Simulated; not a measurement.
All numbers below come from DFT PBE, scalar-relativistic, plane waves, PAW. Cutoff 420 eV, Γ-centred meshes of about 0.25 Å⁻¹ or finer for metals and 0.3 Å⁻¹ for insulators (2π included), Gaussian smearing. No spin polarisation.

Temperature and zero-point effects are left out.

Two relaxed structures of SiBi2Te5:

A.

```
CELL_PARAMETERS angstrom
-4.01070 4.01070 4.23496
4.01070 -4.01070 4.23496
4.01070 4.01070 -4.23496
ATOMIC_POSITIONS crystal
Si 0.01843 0.01843 0.00000
Bi 0.78869 0.28869 0.50000
Bi 0.28869 0.78869 0.50000
Te 0.71422 0.18512 0.00000
Te 0.18512 0.18512 0.47090
Te 0.71422 0.71422 0.52910
Te 0.18512 0.71422 0.00000
Te 0.32851 0.32851 0.00000
```

B.

```
CELL_PARAMETERS angstrom
7.36419 0.00000 0.00000
0.00000 7.36419 0.00000
0.00000 0.00000 6.94485
ATOMIC_POSITIONS crystal
Si 0.00000 0.00000 0.03289
Bi 0.50000 0.00000 0.90677
Bi 0.00000 0.50000 0.90677
Te 0.24938 0.24938 0.13916
Te 0.75062 0.75062 0.13916
Te 0.75062 0.24938 0.13916
Te 0.24938 0.75062 0.13916
Te 0.00000 0.00000 0.67720
```

Task: Which form is favoured at zero pressure, and by what margin per atom?

Result: A is lower, by 19 meV/atom. A has space group I4mm (No. 107), 34.1 Å³/atom and no gap on its mesh; B has space group P4mm (No. 99), 47.1 Å³/atom and no gap. Counting Te atoms around Bi and Si (those within 1.25 times the shortest such distance or 1.15 times the sum of covalent radii, 1.27 where that leaves under three; a plus sign parts nearer from farther groups), A has Si 5, Bi 4 and B has Si 1+4, Bi 4. Even the lower one lies +0.07 eV/atom against the reference forms of the elements (uncorrected), so neither is stable at this level. In A, around Si lie 5 Te at 2.63–2.73 Å; around Bi lie 4 Te at 3.15 Å; around Te on a site of symmetry m lie 1 Si at 2.73 Å, 2 Bi at 3.15 Å and 1 Te at 3.17 Å; 1 more site not described. In B, around Si lie 1 Te at 2.47 Å, 4 Te at 2.70 Å and 4 Bi at 3.78 Å; Bi is surrounded by 4 Te at 3.06 Å, 2 Si at 3.78 Å and 2 Te at 4.01 Å; Te on a site of symmetry m has 1 Si at 2.70 Å and 2 Bi at 3.06 Å; 1 more site not described. Both come from trial cells of a structure search.

The k mesh leaves some 4 meV/atom of noise in the energy of each metallic cell. Weakly bound directions are ill-defined at this level, which has no dispersion term (P4mm), and this can change margins and order among such cells. These runs have no spin–orbit coupling, which can matter for Bi and Te. The zero gap of P4mm may come from the functional, which often closes small gaps. Cells relaxed within their symmetry can be saddle points.

Of two of the runs behind this (PBE cell relaxation; inputs of 8 atoms), the shorter took 2.7 min of wall time and the longer 5.4 min, on one thread of AMD EPYC 7R43 (Zen 3). Launch command: `dft run input.yaml --threads 1 --pin off --max-ram 2560MiB --backend cpu --events-out ev --progress --plain --runs-dir out`. The hosts were shared with other jobs. The program was a development build.
